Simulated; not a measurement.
# CoF2: the cost of one run

Method: DFT PBE, scalar-relativistic, plane waves, PAW.

### Step 1. The structure to begin with

It takes space group Fm-3m (No. 225, cubic). Conventional cell: a = 5.857 Å, b = 5.857 Å, c = 5.857 Å, α = 90.00°, β = 90.00°, γ = 90.00°. Around Sr (site symmetry m-3m) lie 8 F at 2.54 Å. Around F (site symmetry -43m) lie 4 Sr at 2.54 Å.

Structure file:

```cif
data_structure
_symmetry_space_group_name_H-M 'Fm-3m'
_symmetry_Int_Tables_number 225
_cell_length_a 5.8566
_cell_length_b 5.8566
_cell_length_c 5.8566
_cell_angle_alpha 90.000
_cell_angle_beta 90.000
_cell_angle_gamma 90.000
_cell_volume 200.88
loop_
_atom_site_label
_atom_site_type_symbol
_atom_site_symmetry_multiplicity
_atom_site_Wyckoff_symbol
_atom_site_fract_x
_atom_site_fract_y
_atom_site_fract_z
_atom_site_occupancy
Sr1 Sr 4 a 0.00000 0.00000 0.00000 1
F1 F 8 c 0.25000 0.75000 0.75000 1
```

It is the result of an earlier relaxation at this level (volume 16.74 Å³/atom; gap on the mesh: 6.79 eV).

### Step 2. Swap Sr → Co

The start of CoF2: fractional positions of relaxed SrF2, cell scaled by 0.853 to suit the new radii. Atoms that may carry a moment start with parallel spins.

### Step 3. Probe: one point at the start (CoF2)

The input, input.yaml:

```yaml
crystal:
  lattice:
    - [0.0, 2.4991713993, 2.4991713993]
    - [2.4991713993, 0.0, 2.4991713993]
    - [2.4991713993, 2.4991713993, 0.0]
  atoms:
    - { symbol: Co, position: [0.0, 0.0, 0.0], spin: 3.0 }
    - { symbol: F, position: [0.25, 0.25, 0.25] }
    - { symbol: F, position: [0.75, 0.75, 0.75] }
basis:
  ecutwfc: 420
kpoints:
  mp_grid: { grid: [6, 6, 6] }
hamiltonian:
  xc: pbe
scf:
  occupations: { method: gaussian, width: 0.1 }
  lower_state_search: "off"
output:
  forces: true
  stress: true
  eigenvalues: true
  populations: true
magnetization:
  spin_polarized: true
```

Run with:

```bash
$ dft run input.yaml --threads 1 --pin off --max-ram 2560MiB --backend cpu --events-out ev --progress --plain --runs-dir out
```

Q: Estimate wall time and peak memory on 1 thread of Arm Neoverse V1, shared host.

About 2.6 s, with a peak of 0.27 GiB.
